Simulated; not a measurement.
Computed with DFT PBE, scalar-relativistic, plane waves, PAW. Settings: cutoff 420 eV, Γ-centred meshes spaced at most about 0.3 Å⁻¹, and about 0.25 Å⁻¹ or finer for metals (2π included), Gaussian smearing. No spin polarisation.

These are static total energies at zero pressure.

**Question.** Which of these relaxed structures of Li₄ZrO₃ is the lowest in energy?
A.

```cif
data_structure
_symmetry_space_group_name_H-M 'P6_3/mmc'
_symmetry_Int_Tables_number 194
_cell_length_a 6.4810
_cell_length_b 6.4810
_cell_length_c 5.2983
_cell_angle_alpha 90.000
_cell_angle_beta 90.000
_cell_angle_gamma 120.000
_cell_volume 192.73
loop_
_atom_site_label
_atom_site_type_symbol
_atom_site_symmetry_multiplicity
_atom_site_Wyckoff_symbol
_atom_site_fract_x
_atom_site_fract_y
_atom_site_fract_z
_atom_site_occupancy
Li1 Li 6 h 0.81867 0.18133 0.25000 1
Li2 Li 2 a 0.00000 0.00000 0.50000 1
Zr1 Zr 2 c 0.33333 0.66667 0.25000 1
O1 O 6 h 0.15645 0.31290 0.25000 1
```

B.

```cif
data_structure
_symmetry_space_group_name_H-M 'C2/m'
_symmetry_Int_Tables_number 12
_cell_length_a 9.5643
_cell_length_b 4.1754
_cell_length_c 6.8154
_cell_angle_alpha 90.000
_cell_angle_beta 133.323
_cell_angle_gamma 90.000
_cell_volume 198.00
loop_
_atom_site_label
_atom_site_type_symbol
_atom_site_symmetry_multiplicity
_atom_site_Wyckoff_symbol
_atom_site_fract_x
_atom_site_fract_y
_atom_site_fract_z
_atom_site_occupancy
Li1 Li 4 i 0.84085 0.00000 0.27831 1
Li2 Li 4 i 0.12319 0.50000 0.38926 1
Zr1 Zr 2 a 0.00000 0.00000 0.00000 1
O1 O 4 i 0.08435 0.00000 0.37196 1
O2 O 2 b 0.00000 0.50000 0.00000 1
```

C.

```cif
data_structure
_symmetry_space_group_name_H-M 'R-3m:H'
_symmetry_Int_Tables_number 166
_cell_length_a 3.0856
_cell_length_b 3.0856
_cell_length_c 27.3532
_cell_angle_alpha 90.000
_cell_angle_beta 90.000
_cell_angle_gamma 120.000
_cell_volume 225.53
loop_
_atom_site_label
_atom_site_type_symbol
_atom_site_symmetry_multiplicity
_atom_site_Wyckoff_symbol
_atom_site_fract_x
_atom_site_fract_y
_atom_site_fract_z
_atom_site_occupancy
Li1 Li 6 c 0.66667 0.33333 0.74774 1
Li2 Li 6 c 0.33333 0.66667 0.80913 1
Zr1 Zr 3 a 0.00000 0.00000 0.00000 1
O1 O 6 c 0.33333 0.66667 0.94202 1
O2 O 3 b 0.66667 0.33333 0.83333 1
```

D.

```cif
data_structure
_symmetry_space_group_name_H-M 'Cm'
_symmetry_Int_Tables_number 8
_cell_length_a 9.9021
_cell_length_b 4.0128
_cell_length_c 6.7912
_cell_angle_alpha 90.000
_cell_angle_beta 131.503
_cell_angle_gamma 90.000
_cell_volume 202.10
loop_
_atom_site_label
_atom_site_type_symbol
_atom_site_symmetry_multiplicity
_atom_site_Wyckoff_symbol
_atom_site_fract_x
_atom_site_fract_y
_atom_site_fract_z
_atom_site_occupancy
Li1 Li 2 a 0.82552 0.00000 0.25392 1
Li2 Li 2 a 0.12616 0.00000 0.69363 1
Li3 Li 2 a 0.13879 0.50000 0.40603 1
Li4 Li 2 a 0.86854 0.50000 0.60664 1
Zr1 Zr 2 a 0.99941 0.00000 0.00504 1
O1 O 2 a 0.07858 0.00000 0.37259 1
O2 O 2 a 0.90569 0.00000 0.62374 1
O3 O 2 a 0.55622 0.00000 0.03841 1
```

**Answer.** D. The next of these, B, lies 11 meV/atom higher. Forms: D Cm; B C2/m; A P6_3/mmc; C R-3m. Counting O atoms around Li and Zr (those within 1.25 times the shortest such distance or 1.15 times the sum of covalent radii; a plus sign parts nearer from farther groups; a slash parts the counts of unlike sites): D has Li 2/3/4, Zr 4; B has Li 2+1/4, Zr 4; A has Li 2/6, Zr 3; C has Li 3/3+1, Zr 6. Origin: A, B and C, invented; D, invented, then shaken at random and relaxed again. The lowest form computed isn't among them: it has space group P6_3/mmc (No. 194), 9.2 Å³/atom and lies 8 meV/atom below the best shown.

The k mesh leaves some 4 meV/atom of noise in the energy of each metallic cell. Cells relaxed within their symmetry can be saddle points. Some candidate types were left out of the draw beforehand, so a known form may be missing.
